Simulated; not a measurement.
ZnF₂ built on the fluorite prototype, relaxed with r2SCAN: 3 runs, each a construction of maximally localised Wannier functions. Space group Fm-3m (No. 225), cubic; conventional cell a = 4.985 Å, 10.33 Å³ an atom. Zn is surrounded by 8 F at 2.16 Å; F is surrounded by 4 Zn at 2.16 Å. All values are calculated for a non-magnetic cell, which may be hypothetical.

```
Zn F
1.0
     0.00000    2.49265    2.49265
     2.49265    0.00000    2.49265
     2.49265    2.49265    0.00000
Zn F
1 2
Direct
  0.00000 0.00000 0.00000
  0.25000 0.25000 0.25000
  0.75000 0.75000 0.75000
```

Windows count from the top of the filled bands; a dash means that no such window was set (without an outer window there is no disentanglement). Rows marked drawn have settings drawn at random (some not listed).

```
functional  SCF mesh  trial orbitals  functions   mesh  window (eV)  frozen (eV)  settings  Ω total (Å²)  Ω invariant (Å²)  largest spread (Å²)  least projectability  interpolation miss of the model's filled bands (eV, to the nearest computed level)
       PBE     8×8×8       Zn d, F p         11  6×6×6            –            –    chosen          5.30              5.22                 0.63                  0.90                                                                               0.007
    r2SCAN     8×8×8       Zn d, F p         11  6×6×6            –            –    chosen          5.15              5.08                 0.61                  0.91                                                                               0.005
```

Problem. Estimate from these rows what the further settings give.
```
functional  SCF mesh  trial orbitals  functions   mesh  window (eV)  frozen (eV)  settings
       PBE     8×8×8       Zn d, F p         11  4×4×4            –            –     drawn
```

Solution.
```tsv
functional	SCF mesh	trial orbitals	functions	mesh	window (eV)	frozen (eV)	settings	Ω total (Å²)	Ω invariant (Å²)	largest spread (Å²)	least projectability	interpolation miss of the model's filled bands (eV, to the nearest computed level)
PBE	8×8×8	Zn d, F p	11	4×4×4	–	–	drawn	5.17	5.08	0.61	0.90	0.041
```

A dash in the last column means that the miss wasn't evaluated.

Run times: 3 timed runs behind this (inputs of 3 atoms) needed 0.78 to 2.1 s of wall time each, on 4 threads of Arm Neoverse V2. Launch command: `dft run input.yaml --threads 4 --pin off --max-ram 3686MiB --backend cpu --events-out ev --progress --plain --runs-dir out`. The hosts were shared with other jobs. The program was a development build.
